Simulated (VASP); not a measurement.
Write the native input for VASP 6.6.1 that does the following.

```yaml
Task: relaxation of cell and atoms
Functional: PBE
Potentials_or_basis: VASP PAW PBE potentials, release 64 (Fe, Co)
Cutoff: 600 eV
k_mesh: 7 × 7 × 8
Occupations: methfessel-paxton, width 0.2 eV
Spin: collinear spin, ferromagnetic start
Starting_moments: "[3.0, 3.0, 3.0, 2.0] μB"
Further_INCAR_settings: ALGO = Normal; EDIFF = 1e-06; IBRION = 2; EDIFFG = -0.005; NSW = 60; ISIF = 3
```

The structure of Fe3Co lies in POSCAR:

```
Fe3Co
1.0
    4.1657346100      0.0000000000      0.0000000000
   -2.0828673000      3.6076320000      0.0000000000
    0.0000000000      0.0000000000      3.3268228900
Fe Co
3 1
Direct
    0.5000000000      0.0000000000      0.0000000000
    0.0000000000      0.5000000000      0.0000000000
    0.5000000000      0.5000000000      0.0000000000
    0.0000000000      0.0000000000      0.5000000000
```

The cell was built by a generator and needn't be a form met in nature.

The input as run:

INCAR

```
PREC = Accurate ; ENCUT = 600
EDIFF = 1E-6 ; ISMEAR = 1
SIGMA = 0.2 ; LREAL = F
LASPH = T ; NELM = 150
ALGO = Normal ; ISIF = 3
LWAVE = F ; LCHARG = F
ISPIN = 2 ; MAGMOM = 3 3 3 2
LORBIT = 11 ; LMAXMIX = 4
GGA = PE ; IBRION = 2
NSW = 60 ; EDIFFG = -0.005
```

KPOINTS

```
regular mesh
0
Gamma
  7 7 8
```

Potentials or basis: VASP PAW PBE potentials, release 64 (Fe, Co).

The run is started by

```console
$ cat potpaw_PBE.64/Fe/POTCAR potpaw_PBE.64/Co/POTCAR > POTCAR
$ mpirun -np 1 vasp_std > vasp.out
```

It gave:

The relaxed volume is 11.76 Å³/atom, the relaxed cell is a = 4.764 Å, b = 4.764 Å, c = 2.394 Å, α = 90.00°, β = 90.00°, γ = 120.00° and the space group after relaxing (to 0.05 Å) is P6/mmm (No. 191). The energy gained by relaxing is 978.2 meV/atom and the ionic steps are 10. The pressure after relaxing is 0.0 GPa. The band gap on the k mesh is none (metal or under the smearing width), the net moment is 8.80 μB per cell and the site moments are Fe +2.38; Co +1.67 μB. The valence electrons inside the program's atomic spheres are Fe 7.25; Co 8.15.

Wall time 8.1 min on 1 thread of Intel(R) Xeon(R) Platinum 8559C (Emerald Rapids) (shared host), peak memory 0.29 GiB.
